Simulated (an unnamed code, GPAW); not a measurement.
# butane-1,4-dithiol between two Ag chains: relaxation, then transmission at several levels, part 2 of 3

Wanted: T(E) of butane-1,4-dithiol between two Ag chains at a relaxed geometry in two programs, beside the unrelaxed structure.

GPAW 26.7.0 and the unnamed code; unnamed-code plane waves; relaxation of the junction with the lead ends held; PAW set soft_1 (the session's first sound run).

So far, transmission at the Fermi level (one spin): step 3 (plane waves, PBE) 0.00820.

### 4. GPAW, dzp

The script solves lead and junction separately, takes H and S in the orbital basis, and joins semi-infinite leads through their self-energies; the dzp basis is the working standard.

This step: GPAW LCAO, PAW setups; Landauer transmission from Green's functions with principal layers (ASE), zero bias (GPAW 26.7.0).

run.py

```python
import json
import numpy as np
from ase import Atoms
from ase.transport.calculators import TransportCalculator
from gpaw import GPAW, FermiDirac
from gpaw.lcao.tools import get_lcao_hamiltonian
from scipy.linalg import eigh

# The junction with lead layers at both ends, along the third cell vector
device = Atoms(
    ['Ag', 'Ag', 'Ag', 'Ag', 'Ag', 'Ag', 'Ag', 'S', 'H', 'C', 'H', 'H', 'C', 'H', 'H', 'C', 'H', 'H', 'C', 'H', 'S', 'Ag', 'Ag', 'Ag', 'Ag', 'Ag', 'Ag', 'Ag'],
    positions=[
        [5.50796, 4.69266, 1.33000],
        [5.50796, 4.69266, 3.99000],
        [5.50796, 4.69266, 6.65000],
        [5.50796, 4.69266, 9.31000],
        [5.50796, 4.69266, 11.97000],
        [4.07313, 4.57680, 14.19375],
        [5.57391, 4.44861, 16.41227],
        [5.92327, 3.59639, 18.57744],
        [6.03162, 5.73100, 19.73798],
        [5.44819, 4.80947, 19.87283],
        [6.75806, 3.92595, 21.34902],
        [4.38597, 5.06434, 19.74808],
        [5.69638, 4.20748, 21.26315],
        [5.11876, 3.27437, 21.35831],
        [5.89932, 6.10546, 22.30783],
        [5.32170, 5.17234, 22.40320],
        [6.63197, 4.31541, 23.91845],
        [4.25999, 5.45388, 22.31731],
        [5.56987, 4.57088, 23.79374],
        [4.98597, 3.64984, 23.92941],
        [5.09604, 5.78521, 25.08831],
        [5.44639, 4.93496, 27.25427],
        [6.95039, 4.79245, 29.46927],
        [5.50796, 4.69266, 31.68870],
        [5.50796, 4.69266, 34.34870],
        [5.50796, 4.69266, 37.00870],
        [5.50796, 4.69266, 39.66870],
        [5.50796, 4.69266, 42.32870]],
    cell=[[11.01591, 0.0, 0.0], [0.0, 9.38533, 0.0], [0.0, 0.0, 43.6587]],
    pbc=True)

# One principal layer of the lead: the first 4 atoms of the device
lead = Atoms(
    ['Ag', 'Ag', 'Ag', 'Ag'],
    positions=[
        [5.50796, 4.69266, 1.33000],
        [5.50796, 4.69266, 3.99000],
        [5.50796, 4.69266, 6.65000],
        [5.50796, 4.69266, 9.31000]],
    cell=[[11.01591, 0.0, 0.0], [0.0, 9.38533, 0.0], [0.0, 0.0, 10.64]],
    pbc=True)

settings = dict(mode='lcao', basis='dzp', xc='PBE', h=0.2,
                occupations=FermiDirac(0.1), maxiter=250,
                mixer=dict(beta=0.1, nmaxold=8, weight=100.0),
                convergence=dict(density=0.0001))
energies = np.arange(-2, 2 + 1e-9, 0.025)
eta = 0.0001
n1, n2 = 1, 1
# k and -k transmit alike, so half of the mesh across the current serves
mesh = [(i, j) for i in range(n1) for j in range(n2) if (i, j) <= (-i % n1, -j % n2)]
weights = np.array([1 if (i, j) == (-i % n1, -j % n2) else 2 for i, j in mesh]) / (n1 * n2)

# [... helper functions left out ...]
fermi_lead = ground_state(lead, (1, 1, 11), 'lead.txt')
fermi_device = ground_state(device, (1, 1, 2), 'device.txt')
# [... loop over the mesh left out, but for ...]
        # Shift the lead onto the potential of the device's first layer
        shift = ((H[:, 0, 0] - H0[:, 0, 0]) / S0[0, 0]).real.mean()
# [...]
kT = 8.617333e-5 * 300
bias = [0.1, 0.2, 0.5, 1.0, 1.5, 2.0]
# [... integrals and printing left out ...]
```

Run with:

```sh
$ OMP_NUM_THREADS=1 OPENBLAS_NUM_THREADS=1 python run.py
```

This step gave:

```yaml
conductance: 0.007696 G₀
largest_coupling_past_the_next_principal_layer: 3.56e-5 eV
largest_misfit_of_the_first_principal_layer: 0.06364 eV
shift_that_aligns_the_lead: -0.01289 eV
basis_functions_of_the_junction: 496
basis_functions_of_a_principal_layer: 108
transmission_at_the_fermi_level_one_spin: 0.007866
```

One spin. The transmission, zone mean by energy, zero at the Fermi level:

```
energy (eV)  transmission, zone mean
     -2.000                   3.2e-4
     -1.800                   3.8e-6
     -1.600                        0
     -1.400                        0
     -1.200                  4.6e-12
     -1.000                   0.0231
     -0.850                    0.511
     -0.800                    0.393
     -0.600                   0.0548
     -0.400                   0.0190
     -0.225                    0.137
     -0.200                   0.0188
      0.000                  0.00787
      0.200                  0.00497
      0.400                  0.00305
      0.600                  0.00205
      0.800                  0.00153
      1.000                  0.00124
      1.200                  0.00108
      1.400                  0.00102
      1.600                  0.00107
      1.800                  0.00135
      2.000                  0.00242
```

Not self-consistent under bias; the bias window is split evenly. The current through one cell, from the zero-bias transmission by bias:

| bias (V) | current through one cell, from the zero-bias transmission (μA) |
| --- | --- |
| 0.100 | 0.0591 |
| 0.200 | 0.115 |
| 0.500 | 0.385 |
| 1.000 | 0.827 |
| 1.500 | 2.74 |
| 2.000 | 8.45 |

Table of transmission of the three most open eigenchannels by energy, zero at the Fermi level:

```
energy (eV)  channel 1  channel 2  channel 3
     -2.000     3.2e-4     4.6e-6     7.3e-7
     -1.900     6.0e-5     7.3e-7     2.8e-7
     -1.800     3.6e-6     1.2e-7     2.2e-8
     -1.700     2.2e-8          0          0
     -1.600          0          0          0
     -1.500          0          0          0
     -1.400          0          0          0
     -1.300          0          0          0
     -1.200    2.3e-12    2.3e-12          0
     -1.100    2.3e-10          0          0
     -1.000     0.0231          0          0
     -0.900      0.390          0          0
     -0.800      0.393          0          0
     -0.700      0.135          0          0
     -0.600     0.0548          0          0
     -0.500     0.0299          0          0
     -0.400     0.0190          0          0
     -0.300    0.00618          0          0
     -0.200     0.0188          0          0
     -0.100    0.00765          0          0
      0.000    0.00787          0          0
      0.100    0.00640          0          0
      0.200    0.00497          0          0
      0.300    0.00386          0          0
      0.400    0.00305          0          0
      0.500    0.00247          0          0
      0.600    0.00205          0          0
      0.700    0.00175          0          0
      0.800    0.00153          0          0
      0.900    0.00136          0          0
      1.000    0.00124          0          0
      1.100    0.00114          0          0
      1.200    0.00108          0          0
      1.300    0.00103          0          0
      1.400    0.00102          0          0
      1.500    0.00103          0          0
      1.600    0.00107          0          0
      1.700    0.00117          0          0
      1.800    0.00135          0          0
      1.900    0.00170          0          0
      2.000    0.00242          0          0
```

At the Fermi level T is 0.00787 against 0.00820 in plane waves. Couplings past the next layer reach 3.6e-5 eV, small enough to drop; the matrix elements of the cell's first layer differ from the bulk lead's by up to 0.064 eV. That layer keeps its own values in the calculation, and only beyond it is the lead taken as perfect. The Fermi levels of lead and junction count from different zeros of potential, one for each periodic cell; with both set to zero, the small remaining shift is what aligns them. By hand: G = 0.007696 × 77.48 μS = 0.596 μS, a resistance of 1677 kΩ; at 0.1 V a linear junction would pass 0.0596 μA, and the integral over the bias window gives 0.0591 μA.

### 5. Single-zeta polarised basis

The second zeta is dropped, the polarisation orbitals stay.

Changes to run.py since step 4:

```diff
@@ -54,3 +54,3 @@
 
-settings = dict(mode='lcao', basis='dzp', xc='PBE', h=0.2,
+settings = dict(mode='lcao', basis='szp(dzp)', xc='PBE', h=0.2,
                 occupations=FermiDirac(0.1), maxiter=250,
```

This step gave:

- conductance: 0.006043 G₀
- thermopower: 15.50 μV/K
- largest misfit of the first principal layer: 0.08030 eV
- shift that aligns the lead: -0.005846 eV
- basis functions of the junction: 296
- basis functions of a principal layer: 60
- transmission at the Fermi level (one spin): 0.006041

The conductance, 0.00604 G₀, lies 21 % below that of the dzp run.

### 6. Minimal basis

One function for each valence shell of the setup, as for a first survey of a large system.

Changes to run.py since step 5:

```diff
@@ -54,3 +54,3 @@
 
-settings = dict(mode='lcao', basis='szp(dzp)', xc='PBE', h=0.2,
+settings = dict(mode='lcao', basis='sz(dzp)', xc='PBE', h=0.2,
                 occupations=FermiDirac(0.1), maxiter=250,
```

Numbers from this step:

```
conductance                                    : 0.004904 G₀
thermopower                                    : 12.55 μV/K
largest coupling past the next principal layer : 3.59e-5 eV
largest misfit of the first principal layer    : 0.06242 eV
shift that aligns the lead                     : -0.005463 eV
basis functions of the junction                : 200
basis functions of a principal layer           : 48
transmission at the Fermi level (one spin)     : 0.004925
```

The conductance, 0.00490 G₀, lies 36 % below that of the dzp run.

### 7. revPBE in the dzp basis: xc = "revPBE"

Back in the dzp basis, the functional changes from PBE to revPBE, to set the spread between functionals beside that between bases.

Changes to run.py since step 6:

```diff
@@ -54,3 +54,3 @@
 
-settings = dict(mode='lcao', basis='sz(dzp)', xc='PBE', h=0.2,
+settings = dict(mode='lcao', basis='dzp', xc='revPBE', h=0.2,
                 occupations=FermiDirac(0.1), maxiter=250,
```

Numbers from this step:

- conductance: 0.007680 G₀
- largest coupling past the next principal layer: 3.58e-5 eV
- largest misfit of the first principal layer: 0.06464 eV
- shift that aligns the lead: -0.005169 eV
- basis functions of the junction: 496
- basis functions of a principal layer: 108
- transmission at the Fermi level (one spin): 0.007807

One spin. Table of transmission, zone mean by energy, zero at the Fermi level:

```csv
energy (eV),"transmission, zone mean"
-2.000,1.3e-4
-1.800,3.0e-8
-1.600,0
-1.400,0
-1.200,-2.0e-12
-1.000,0.0253
-0.850,0.533
-0.800,0.417
-0.600,0.0573
-0.400,0.0193
-0.225,0.0771
-0.200,0.00183
0.000,0.00781
0.200,0.00485
0.400,0.00297
0.600,0.00200
0.800,0.00149
1.000,0.00121
1.200,0.00104
1.400,9.8e-4
1.600,0.00102
1.800,0.00126
2.000,0.00221
```

The conductance, 0.00768 G₀, lies 0.2 % below that of the dzp run.

### 8. The structure as built: geometry = "as built"

The dzp basis with PBE on the structure as first built shows what the relaxation was worth.

Changes to run.py since step 7:

```diff
@@ -17,20 +17,20 @@
         [5.50796, 4.69266, 11.97000],
-        [4.07313, 4.57680, 14.19375],
-        [5.57391, 4.44861, 16.41227],
-        [5.92327, 3.59639, 18.57744],
-        [6.03162, 5.73100, 19.73798],
-        [5.44819, 4.80947, 19.87283],
-        [6.75806, 3.92595, 21.34902],
-        [4.38597, 5.06434, 19.74808],
-        [5.69638, 4.20748, 21.26315],
-        [5.11876, 3.27437, 21.35831],
-        [5.89932, 6.10546, 22.30783],
-        [5.32170, 5.17234, 22.40320],
-        [6.63197, 4.31541, 23.91845],
-        [4.25999, 5.45388, 22.31731],
-        [5.56987, 4.57088, 23.79374],
-        [4.98597, 3.64984, 23.92941],
-        [5.09604, 5.78521, 25.08831],
-        [5.44639, 4.93496, 27.25427],
-        [6.95039, 4.79245, 29.46927],
+        [5.50796, 4.69266, 14.63000],
+        [5.50796, 4.69266, 17.29000],
+        [3.87106, 3.90315, 18.91814],
+        [4.10706, 5.84631, 20.30529],
+        [4.10377, 4.76855, 20.49680],
+        [6.25778, 4.55736, 20.50196],
+        [3.25001, 4.54109, 21.14302],
+        [5.40817, 4.33411, 21.15969],
+        [5.40137, 3.25001, 21.33004],
+        [5.61455, 6.13533, 22.32865],
+        [5.60775, 5.05122, 22.49901],
+        [7.76591, 4.84424, 22.51569],
+        [4.75814, 4.82798, 23.15673],
+        [6.91215, 4.61678, 23.16190],
+        [6.90885, 3.53902, 23.35341],
+        [7.14485, 5.48218, 24.74056],
+        [5.50796, 4.69266, 26.36870],
+        [5.50796, 4.69266, 29.02870],
         [5.50796, 4.69266, 31.68870],
@@ -54,3 +54,3 @@
 
-settings = dict(mode='lcao', basis='dzp', xc='revPBE', h=0.2,
+settings = dict(mode='lcao', basis='dzp', xc='PBE', h=0.2,
                 occupations=FermiDirac(0.1), maxiter=250,
```

Numbers from this step:

```
conductance                                    : 0.001205 G₀
largest coupling past the next principal layer : 3.56e-5 eV
largest misfit of the first principal layer    : 0.05230 eV
shift that aligns the lead                     : -5.01e-4 eV
transmission at the Fermi level (one spin)     : 2.51e-4
```

One spin. The transmission, zone mean by energy, zero at the Fermi level:

```csv
energy (eV),"transmission, zone mean"
-2.000,0.0200
-1.900,0.0107
-1.800,0.00299
-1.700,6.3e-5
-1.600,1.3e-10
-1.500,1.1e-12
-1.400,1.1e-12
-1.300,0
-1.200,0
-1.100,1.8e-7
-1.000,0.0309
-0.900,0.0138
-0.800,0.00818
-0.700,0.00594
-0.600,0.00553
-0.500,0.00892
-0.400,0.0822
-0.350,0.479
-0.300,0.0442
-0.200,0.0567
-0.175,0.364
-0.100,0.00413
0.000,2.5e-4
0.100,4.2e-5
0.200,9.0e-6
0.300,1.8e-6
0.400,1.8e-7
0.500,-1.3e-8
0.600,1.0e-7
0.700,2.1e-7
0.800,2.1e-7
0.900,1.2e-7
1.000,1.3e-8
1.100,2.7e-9
1.200,2.4e-7
1.300,9.3e-7
1.400,2.3e-6
1.500,4.6e-6
1.600,8.3e-6
1.700,1.4e-5
1.800,2.1e-5
1.900,3.2e-5
2.000,4.6e-5
```

The conductance, 0.00120 G₀, lies a factor of 6.4 below that of the dzp run.

### 9. All levels side by side

Times are wall times on the hardware named with each run. Results by setting:

| no. | run | conductance (G₀) | time | memory (GiB) |
| --- | --- | --- | --- | --- |
| 1 | pw PBE | 0.008087 | 74 min | 6.6 |
| 2 | dzp | 0.007696 | – | – |
| 3 | szp | 0.006043 | – | – |
| 4 | sz | 0.004904 | – | – |
| 5 | dzp revPBE | 0.007680 | – | – |
| 6 | asbuilt | 0.001205 | – | – |

### 10. Comparison

The curves are compared point by point over the common energies.

This step: comparison of transmission over codes, levels and geometry; PAW set soft_1 (GPAW 26.7.0).

Ladder, by row:

| step | code | T at the Fermi level (sum over the listed spins) | conductance (G0) | r.m.s. T(E) from the first | wall time (s) | peak memory (GiB) | threads |
| --- | --- | --- | --- | --- | --- | --- | --- |
| pw-pbe | unnamed code | 0.008204 | 0.008087 | 0 | 4458 | 6.578 | 4 |
| dzp | GPAW | 0.007866 | 0.007696 | 0.01601 | – | – | – |
| szp | GPAW | 0.006041 | 0.006043 | 0.02702 | – | – | – |
| sz | GPAW | 0.004925 | 0.004904 | 0.04737 | – | – | – |
| dzp-revPBE | GPAW | 0.007807 | 0.00768 | 0.01676 | – | – | – |
| asbuilt | GPAW | 2.51e-4 | 0.001205 | 0.1087 | – | – | – |

The transmission, zone mean, sum over the listed spins by energy, zero at the Fermi level:

| energy (eV) | pw-pbe | dzp | szp | sz | dzp-revPBE | asbuilt |
| --- | --- | --- | --- | --- | --- | --- |
| -2.000 | 4.3e-5 | 3.2e-4 | 3.8e-5 | 1.2e-4 | 1.3e-4 | 0.0200 |
| -1.800 | 1.8e-8 | 3.8e-6 | 3.3e-6 | 1.4e-5 | 3.0e-8 | 0.00299 |
| -1.600 | 0 | 1.3e-13 | 1.7e-9 | 8.7e-7 | 1.5e-13 | 1.3e-10 |
| -1.400 | 0 | 7.2e-14 | 1.5e-16 | 3.3e-16 | 7.8e-14 | 1.1e-12 |
| -1.200 | 0 | 4.6e-12 | 1.7e-13 | 6.5e-14 | -2.0e-12 | -7.7e-13 |
| -1.000 | 0.0508 | 0.0231 | 0.0278 | 0.00787 | 0.0253 | 0.0309 |
| -0.875 | 0.513 | 0.488 | 0.426 | 0.291 | 0.506 | 0.0118 |
| -0.850 | 0.493 | 0.511 | 0.377 | 0.295 | 0.533 | 0.0103 |
| -0.800 | 0.354 | 0.393 | 0.222 | 0.195 | 0.417 | 0.00818 |
| -0.600 | 0.0535 | 0.0548 | 0.0288 | 0.0253 | 0.0573 | 0.00553 |
| -0.400 | 0.0195 | 0.0190 | 0.0128 | 0.0113 | 0.0193 | 0.0822 |
| -0.225 | 0.106 | 0.137 | 0.00820 | 0.00176 | 0.0771 | 0.0305 |
| -0.200 | 0.00518 | 0.0188 | 0.00817 | 0.00419 | 0.00183 | 0.0567 |
| 0.000 | 0.00820 | 0.00787 | 0.00604 | 0.00493 | 0.00781 | 2.5e-4 |
| 0.200 | 0.00525 | 0.00497 | 0.00373 | 0.00317 | 0.00485 | 9.0e-6 |
| 0.400 | 0.00332 | 0.00305 | 0.00234 | 0.00205 | 0.00297 | 1.8e-7 |
| 0.600 | 0.00229 | 0.00205 | 0.00162 | 0.00146 | 0.00200 | 1.0e-7 |
| 0.800 | 0.00173 | 0.00153 | 0.00125 | 0.00115 | 0.00149 | 2.1e-7 |
| 1.000 | 0.00141 | 0.00124 | 0.00104 | 9.8e-4 | 0.00121 | 1.3e-8 |
| 1.200 | 0.00123 | 0.00108 | 9.3e-4 | 9.0e-4 | 0.00104 | 2.4e-7 |
| 1.400 | 0.00116 | 0.00102 | 8.9e-4 | 8.7e-4 | 9.8e-4 | 2.3e-6 |
| 1.600 | 0.00122 | 0.00107 | 9.5e-4 | 9.3e-4 | 0.00102 | 8.3e-6 |
| 1.800 | 0.00149 | 0.00135 | 0.00118 | 0.00115 | 0.00126 | 2.1e-5 |
| 2.000 | 0.00245 | 0.00242 | 0.00200 | 0.00185 | 0.00221 | 4.6e-5 |

[end of part 2 of 3]

[Logs are printed without paths, hosts, clocks, repeated set-up lines and the standing remarks that a program may print on its own settings, such as how far it seeks lower states.]

[Hosts, paths, dates, database ids (printed as entryN), source tags and the programs' standing remarks are cut or masked in the printed files.]
